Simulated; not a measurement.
**Rb3Zn2: a bulk modulus from differences**

The structure comes from a generated guess, relaxed at this level; another structure or a mixture of phases may lie lower.

Computed with DFT PBE, scalar-relativistic, plane waves, PAW. The final run on the 10-atom cell used 420 eV, a Γ-centred 6×6×6 mesh, 0.10 eV smearing and no spin polarisation.

```cif
data_structure
_symmetry_space_group_name_H-M 'R-3c:H'
_symmetry_Int_Tables_number 167
_cell_length_a 9.0335
_cell_length_b 9.0335
_cell_length_c 23.3694
_cell_angle_alpha 90.000
_cell_angle_beta 90.000
_cell_angle_gamma 120.000
_cell_volume 1651.54
loop_
_atom_site_label
_atom_site_type_symbol
_atom_site_symmetry_multiplicity
_atom_site_Wyckoff_symbol
_atom_site_fract_x
_atom_site_fract_y
_atom_site_fract_z
_atom_site_occupancy
Rb1 Rb 18 e 0.71523 0.66667 0.41667 1
Zn1 Zn 12 c 0.33333 0.66667 0.47200 1
```

The cell was set to several volumes, with shape and atoms relaxed at each where symmetry leaves them free. Pressure is positive in compression, and energies count from the lowest row. No row has a gap on its mesh.

```tsv
row	V (Å³/atom)	P (GPa)	ΔE (meV/atom)
1	48.445	0.76	14.0
2	50.097	0.53	7.5
3	51.748	?	?
4	53.400	0.15	0.7
5	55.051	0.00	0.0
6	56.703	-0.13	0.7
7	58.354	-0.24	2.7
8	60.557	-0.37	6.9
```

Task: Find B = −V·ΔP/ΔV from rows 4 and 6 and from rows 1 and 2, and from the two its slope B′ and its value B0 at zero pressure.

Result: Rows 4 and 6 give −(53.400 + 56.703)/2 × (-0.13 − (0.15))/(56.703 − 53.400) = 4.7 GPa at a mean pressure of 0.01 GPa. Rows 1 and 2 give −(48.445 + 50.097)/2 × (0.53 − (0.76))/(50.097 − 48.445) = 6.9 GPa at a mean pressure of 0.65 GPa. So B′ = (6.9 − 4.7)/(0.65 − (0.01)) = 3.44 and B0 = 4.7 − 3.44 × (0.01) = 4.7 GPa. A third-order Birch–Murnaghan fit to all the energies gives B0 = 4.7 GPa and B′ = 3.7.

Task: Estimate the pressure and energy of row 3.

Result: From row 5, V0 = 55.051 × (1 + (0.00)/4.7) = 55.051 Å³/atom. Murnaghan's form P = (B0/B′)·[(V0/V)^B′ − 1] gives (4.7/3.44) × [(55.051/51.748)^3.44 − 1] = 0.32 GPa; the computed pressure is 0.33 GPa, so the estimate is off by -0.01 GPa. The work of compression from row 4, with the mean of the two pressures, gives ΔE = 0.7 + (0.32 + 0.15)/2 × (53.400 − 51.748)/160.2 × 1000 = 3.1 meV/atom (1 eV/Å³ = 160.2 GPa); the computed value is 3.2 meV/atom.

All volumes keep the k mesh of the relaxed cell. A later test with randomly moved atoms came back to the same energy, though modes that don't fit the test's cell weren't probed.

Wall-clock times with 10 atoms in the input, where recorded: PBE cell relaxation (2 runs), 2.8 to 9 min each; PBE fixed-volume relaxation (7 runs), 4.8 to 6.6 min each. They ran on one thread of Arm Neoverse V1. Launch command: `dft run input.yaml --threads 1 --pin off --max-ram 2560MiB --backend cpu --events-out ev --progress --plain --runs-dir out`. Each time covers all that its run computed. The hosts were shared, so the times are rough. The program was a development build.
